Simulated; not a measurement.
# ScSi (CrB type): equation of state

The task here is to estimate one member of a computed series from the others.

Method: DFT PBE, scalar-relativistic, plane waves, PAW.

1 further run of the same task is left out (set aside as unsound or not needed). Runs told in other sessions of the task aren't counted.

## The structure to begin with

Symmetry: Cmcm, No. 63, orthorhombic system. Conventional cell: a = 3.997 Å, b = 9.912 Å, c = 3.664 Å, α = 90.00°, β = 90.00°, γ = 90.00°. Sc (site symmetry m2m) has 7 Si at 2.77 to 2.96 Å in its first shell of neighbours. Si (site symmetry m2m) is surrounded by 2 Si at 2.44 Å and 7 Sc at 2.77 to 2.96 Å.

Coordinates:

```
Sc Si
1.0
     1.99853   -4.95577    0.00000
     1.99853    4.95577    0.00000
     0.00000    0.00000    3.66443
Sc Si
2 2
Direct
  0.86101 0.13899 0.25000
  0.13899 0.86101 0.75000
  0.58129 0.41871 0.25000
  0.41871 0.58129 0.75000
```

This cell comes from an earlier session at PBE: 18.147 Å³/atom at 0.01 GPa, on a 10×10×10 mesh.

Volume factors to run: 0.980, 1.020, 0.960, 1.040, 1.070, 1.100, 0.945.

Set-up of the first run:

Contents of input.yaml:

```yaml
crystal:
  lattice:
    - [1.9851125536, -4.9225111154, 0.0]
    - [1.9851125536, 4.9225111154, 0.0]
    - [0.0, 0.0, 3.6398342619]
  atoms:
    - { symbol: Sc, position: [0.8610146024, 0.1389853976, 0.25] }
    - { symbol: Sc, position: [0.1389853976, 0.8610146024, 0.75] }
    - { symbol: Si, position: [0.5812921492, 0.4187078508, 0.25] }
    - { symbol: Si, position: [0.4187078508, 0.5812921492, 0.75] }
basis:
  ecutwfc: 420
  ecutrho_ratio: 4
kpoints:
  mp_grid: { grid: [10, 10, 10] }
hamiltonian:
  xc: pbe
scf:
  occupations: { method: gaussian, width: 0.05 }
output:
  forces: true
  stress: true
  eigenvalues: true
relax:
  f_tol: 0.01
  max_steps: 40
  cell: { stress_tol: 0.1, fix: [volume] }
```

Command:

```
dft run input.yaml --threads 2 --pin off --max-ram 2662MiB --backend cpu --events-out ev --progress --plain --runs-dir out
```

Steps of the session up to this table: At 0.980 of the relaxed volume; Scaling the volume by 1.020; Volume × 0.960; Volume × 1.040; Scaling the volume by 1.070; Scaling the volume by 1.100; At 0.945 of the relaxed volume.

One table of the session follows, with a row left open; its other results are not shown here.

It belongs to the step «Energy and pressure against volume». 

```
volume (Å³/atom)  energy (meV/atom)  pressure (GPa)
          17.149              19.25            6.47
          17.421               9.94            4.52
          17.784               2.42            2.16
          18.147               0.00            0.01
          18.510               2.20           -1.92
          18.873               8.56           -3.67
          19.417                  ?               ?
          19.961              48.74           -7.94
```

Estimate the missing values for volume (Å³/atom) = 19.417.

Worked estimate for «energy (meV/atom)». A straight line through the neighbours (18.873, 8.56) and (19.961, 48.74) gives 8.56 + (48.74 − 8.56) × (19.417 − 18.873) / (19.961 − 18.873) = 28.65; a parabola fitted to 3 rows on both sides gives 24.69.

As computed: energy (meV/atom): 25.02; pressure (GPa): -5.97. In «energy (meV/atom)» the line misses by +3.63 and the parabola by -0.33.

Wall time of the runs with 4 atoms in the input, where recorded: PBE fixed-volume relaxation (7 runs), 28 to 34 s each; PBE single point, 46 s. They ran on 2 threads of Arm Neoverse V2. This isn't a like-for-like benchmark. The hosts were shared, so the times are rough. The program was a development build.
